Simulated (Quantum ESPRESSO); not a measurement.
# Si/GaP(110) interfaces: a series in the in-plane cubic lattice constant, part 2 of 10

Wanted: a table for Si/GaP(110) interfaces against the in-plane cubic lattice constant, and what can be fitted to it.

Quantum ESPRESSO 7.5; plane-wave DFT, PBE, GBRV ultrasoft pseudopotentials.

So far. Step 2 (Variable-cell relaxation, 5.43 Å):  The last row is no step: it is a fresh SCF in the final cell with a new plane-wave basis, +0 meV from the row before.

### Step 3. SCF with pw.x, 5.43 Å

A bulk run at that cell gives the reference energy and levels.

File m0.first.bulk.in:

```
&control
  prefix = 'm0.first.bulk'
  outdir = './out'
  pseudo_dir = './pseudo'
  calculation = 'scf'
  tprnfor = .true.
/
&system
  ibrav = 0
  nat = 4
  ntyp = 1
  ecutwfc = 40
  ecutrho = 200
  occupations = 'smearing'
  smearing = 'fd'
  degauss = 0.002
  nbnd = 12
/
&electrons
  conv_thr = 1e-09
  mixing_beta = 0.4
  electron_maxstep = 120
/
ATOMIC_SPECIES
  Si  28.0850  si_pbe_v1.uspp.F.UPF
CELL_PARAMETERS angstrom
  5.43000000000000 0.00000000000000 0.00000000000000
  0.00000000000000 3.83958982200000 0.00000000000000
  0.00000000000000 0.00000000000000 3.89336879500000
ATOMIC_POSITIONS crystal
  Si  -0.000907525600 0.000000000000 0.000000000000
  Si  0.250907523200 0.500000000000 0.000000000000
  Si  0.499092474600 0.500000000000 0.500000000000
  Si  0.750907527800 0.000000000000 0.500000000000
K_POINTS automatic
  6 8 8 0 0 0
```

Started as:

```sh
> OMP_NUM_THREADS=1 mpirun -n 4 pw.x -nk 4 -in m0.first.bulk.in > m0.first.bulk.out
```

The program printed:

```text
[banner, memory and clock lines left out]
Program PWSCF v.7.5 starts
[citation notice left out]

[...]
Message from routine setup:
[...]
bravais-lattice index     =            0
     lattice parameter (alat)  =      10.2612  a.u.
     unit-cell volume          =     547.7808 (a.u.)^3
     number of atoms/cell      =            4
     number of atomic types    =            1
     number of electrons       =        16.00
     number of Kohn-Sham states=           12
     kinetic-energy cutoff     =      40.0000  Ry
     charge density cutoff     =     200.0000  Ry
     scf convergence threshold =      1.0E-09
     mixing beta               =       0.4000
     number of iterations used =            8  plain     mixing
     Exchange-correlation= SLA  PW   PBE  PBE
                           (   1   4   3   4   0   0   0)

[...]
PseudoPot. # 1 for Si read from file:
     ./pseudo/si_pbe_v1.uspp.F.UPF
     Pseudo is Ultrasoft + core correction, Zval =  4.0
     Generated by new atomic code, or converted to UPF format
     Using radial grid of  899 points,  6 beta functions with:
                l(1) =   0
                l(2) =   0
                l(3) =   1
                l(4) =   1
                l(5) =   2
                l(6) =   2
     Q(r) pseudized with  8 coefficients,  rinner =    0.900   0.900   0.900
                                                       0.900   0.900

     atomic species   valence    mass     pseudopotential
     Si                4.00    28.08500     Si( 1.00)

      4 Sym. Ops. (no inversion) found

[...]
number of k points=   100  Fermi-Dirac smearing, width (Ry)=  0.0020

     Number of k-points >= 100: set verbosity='high' to print them.

     Dense  grid:    26199 G-vectors     FFT dimensions: (  48,  36,  36)

     Smooth grid:    18725 G-vectors     FFT dimensions: (  45,  30,  30)

     Initial potential from superposition of free atoms

     starting charge      15.9973, renormalised to      16.0000
     Starting wfcs are   16 randomized atomic wfcs

     per-process dynamical memory:    31.7 Mb

     Self-consistent Calculation

     iteration #  1     ecut=    40.00 Ry     beta= 0.40
     Davidson diagonalization with overlap
     ethr =  1.00E-02,  avg # of iterations =  3.3

     Threshold (ethr) on eigenvalues was too large:
     Diagonalizing with lowered threshold

     Davidson diagonalization with overlap
     ethr =  6.42E-04,  avg # of iterations =  1.6

     total energy              =     -38.38924268 Ry
     estimated scf accuracy    <       0.10916939 Ry

     iteration #  2     ecut=    40.00 Ry     beta= 0.40
[...]
total energy              =     -38.38445729 Ry
     estimated scf accuracy    <       0.03152348 Ry

     iteration #  3     ecut=    40.00 Ry     beta= 0.40
[...]
total energy              =     -38.38614513 Ry
     estimated scf accuracy    <       0.00046105 Ry

     iteration #  4     ecut=    40.00 Ry     beta= 0.40
[...]
total energy              =     -38.38635780 Ry
     estimated scf accuracy    <       0.00000834 Ry

     iteration #  5     ecut=    40.00 Ry     beta= 0.40
[...]
total energy              =     -38.38636772 Ry
     estimated scf accuracy    <       0.00000033 Ry

     iteration #  6     ecut=    40.00 Ry     beta= 0.40
[...]
total energy              =     -38.38636783 Ry
     estimated scf accuracy    <       0.00000004 Ry

     iteration #  7     ecut=    40.00 Ry     beta= 0.40
[...]
total energy              =     -38.38636785 Ry
     estimated scf accuracy    <          5.4E-09 Ry

     iteration #  8     ecut=    40.00 Ry     beta= 0.40
[...]
End of self-consistent calculation

     Number of k-points >= 100: set verbosity='high' to print the bands.

     the Fermi energy is     6.3453 ev

!    total energy              =     -38.38636785 Ry
     estimated scf accuracy    <          3.6E-10 Ry
     smearing contrib. (-TS)   =      -0.00000004 Ry
     internal energy E=F+TS    =     -38.38636781 Ry

     The total energy is F=E-TS. E is the sum of the following terms:
     one-electron contribution =      10.01067646 Ry
     hartree contribution      =       2.25575897 Ry
     xc contribution           =     -17.20989125 Ry
     ewald contribution        =     -33.44291199 Ry

     convergence has been achieved in   8 iterations

     Forces acting on atoms (cartesian axes, Ry/au):

     atom    1 type  1   force =    -0.00002213    0.00000000    0.00000000
     atom    2 type  1   force =     0.00002214    0.00000000    0.00000000
     atom    3 type  1   force =    -0.00002215    0.00000000    0.00000000
     atom    4 type  1   force =     0.00002214    0.00000000    0.00000000

     Total force =     0.000044     Total SCF correction =     0.000002

[...]
```

Elapsed: 22 s, on 4 MPI ranks of Arm Neoverse N1, shared host; peak memory 0.34 GiB.

Numbers from this step:

```
free energy                          : -522.2731 eV
Fermi energy                         : 6.345 eV
valence top, on the run's zero       : 6.098 eV
conduction bottom, on the run's zero : 6.599 eV
gap by band count                    : 0.5010 eV
```

### Step 4. Potential by pp.x, 5.43 Å

plot_num = 11 writes the bare and Hartree potential, from which vacuum levels or, in a crystal, the mean potential are read.

File m0.first.bulk.pot.in:

```
&inputpp
  prefix = 'm0.first.bulk'
  outdir = './out'
  filplot = 'm0.first.bulk.pot.dat'
  plot_num = 11
/
```

Started as:

```sh
> OMP_NUM_THREADS=1 mpirun -n 4 pp.x -in m0.first.bulk.pot.in > m0.first.bulk.pot.out
```

The program printed:

```text
[banner, memory and clock lines left out]
Program POST-PROC v.7.5 starts

          URL

     ./out/m0.first.bulk.save/

     IMPORTANT: XC functional enforced from input :
     Exchange-correlation= PBE
                           (   1   4   3   4   0   0   0)
     Any further DFT definition will be discarded
     Please, verify this is what you really want

     Calling punch_plot, plot_num =  11
     Writing data to file  m0.first.bulk.pot.dat
     Message from routine chdens:
     namelist plot not found or invalid, exiting
```

Run time: 0.87 s. Hardware: 4 MPI ranks; peak memory 0.09 GiB; 3.1 s of CPU time.

Electrostatic potential energy of an electron; zero at the highest filled level of the SCF mesh. Potential energy, planar mean against z:

```csv
z (Å),"potential energy, planar mean (eV)"
0.00,-8.87
0.11,-8.62
0.22,-7.90
0.43,-5.36
0.54,-3.86
0.65,-2.47
0.76,-1.35
0.87,-0.689
1.08,-0.689
1.19,-1.35
1.30,-2.47
1.41,-3.86
1.51,-5.36
1.73,-7.90
1.84,-8.62
1.95,-8.87
2.05,-8.62
2.27,-6.77
2.38,-5.36
2.49,-3.86
2.60,-2.47
2.70,-1.35
2.92,-0.482
3.03,-0.689
3.14,-1.35
3.24,-2.47
3.35,-3.86
3.57,-6.77
3.68,-7.90
3.79,-8.62
```

(Continued in part 3 of 10.)

[Logs are printed without paths, hosts, clocks, repeated set-up lines and the standing remarks that a program may print on its own settings, such as how far it seeks lower states.]

[Hosts, paths, dates, database ids (printed as entryN), source tags and the programs' standing remarks are cut or masked in the printed files.]

[Maps of the electrostatic potential energy from the unnamed code leave out the sawtooth potential of an applied field or a dipole correction, so their vacuum need not be flat; planar profiles and work functions include it.]
